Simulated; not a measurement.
# LDA, PBE, PBEsol and r²SCAN on CdO

```yaml
crystal:
  lattice:
    - [2.93253, 0.00000, 0.00000]
    - [0.00000, 2.93253, 0.00000]
    - [0.00000, 0.00000, 2.93253]
  atoms:
    - { symbol: Cd, position: [0.00000, 0.00000, 0.00000] }
    - { symbol: O, position: [0.50000, 0.50000, 0.50000] }
```

Atom numbers follow the list: Cd1, O2.

The cell was built from the CsCl type and relaxed in the same program, and has space group Pm-3m; it needn't be a known or the stable phase.

One fixed cell is solved with several functionals by full-potential LAPW, scalar-relativistically. A positive pressure means that the functional wants a larger cell.

The runs use a Γ-centred 13×13×13 k mesh, Fermi–Dirac smearing of 0.03 eV, basis error target 0.25 meV/atom, no spin polarisation.

**Question.** Order the settings by the pressure that they give at this fixed cell, lowest first.
A. LDA
B. PBE
C. PBEsol
D. r²SCAN

**Answer.** A (-12.33 GPa), C (-7.01 GPa), D (-6.21 GPa), B (-0.03 GPa).

| setting | P (GPa) | lowest level at Γ above −25 eV, from the valence-band top or, without a gap, the Fermi level (eV) |
| --- | --- | --- |
| PBE | -0.03 | -17.18 |
| LDA | -12.33 | -16.93 |
| PBEsol | -7.01 | -17.13 |
| r²SCAN | -6.21 | -18.12 |

Time and hardware: 4 timed runs behind this (inputs of 2 atoms) took 20 to 26 s of wall time each, on one thread of Arm Neoverse V1 or Arm Neoverse V2. Launch command: `dft run input.yaml --threads 1 --pin off --max-ram 2048MiB --backend cpu --events-out ev --progress --plain --runs-dir out`. The hosts were shared, so the times are rough. The program was a development build.
